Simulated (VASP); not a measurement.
## RbH: single point with PBE

Crystal: RbH.

```
Rb H
1.0
     5.01402    0.00000    0.00000
    -2.50701    4.34227    0.00000
     0.00000    0.00000    5.97665
Rb H
2 2
Direct
  0.33333 0.66667 0.93750
  0.66667 0.33333 0.43750
  0.33333 0.66667 0.43750
  0.66667 0.33333 0.93750
```

The cell was built by a generator and needn't be a form met in nature.

The cell isn't the ideal one: epitaxial_xy strain -0.3%.

```json
{
  "Program": "VASP 6.6.1",
  "Task": "single point",
  "Functional": "PBE",
  "Potentials or basis": "VASP PAW PBE potentials, release 64 (Rb_sv, H)",
  "Cutoff": "520 eV",
  "k mesh": "6 × 6 × 4",
  "Occupations": "fermi-dirac, width 0.02 eV",
  "Spin": "no spin polarisation"
}
```

```json
{
  "Pressure": "0.1 GPa",
  "Band gap on the k mesh": "3.26 eV, indirect (least direct gap 3.42 eV)"
}
```

Levels at points of the mesh, in eV from the valence-band top:
```csv
k point,band 6,band 7,band 8,band 9,band 10,band 11,band 12,band 13,band 14,band 15
"(0.00, 0.00, 0.00)",-10.06,-10.06,-9.95,-1.52,-0.47,5.02,5.66,5.66,5.66,6.46
"(0.50, 0.00, 0.00)",-10.17,-10.08,-10.05,-0.61,-0.27,3.26,4.93,5.78,6.00,6.39
"(0.00, 0.00, 0.50)",-10.13,-10.13,-10.13,-0.69,-0.69,4.79,4.79,5.51,5.51,5.51
"(0.50, 0.00, 0.50)",-10.15,-10.01,-10.01,-0.07,-0.07,3.41,3.41,5.77,5.77,6.33
```

It took 27 s on 1 thread of Intel(R) Xeon(R) Platinum 8488C (Sapphire Rapids), with other jobs on the host, peak memory 0.26 GiB.

A k mesh can miss the band edges.
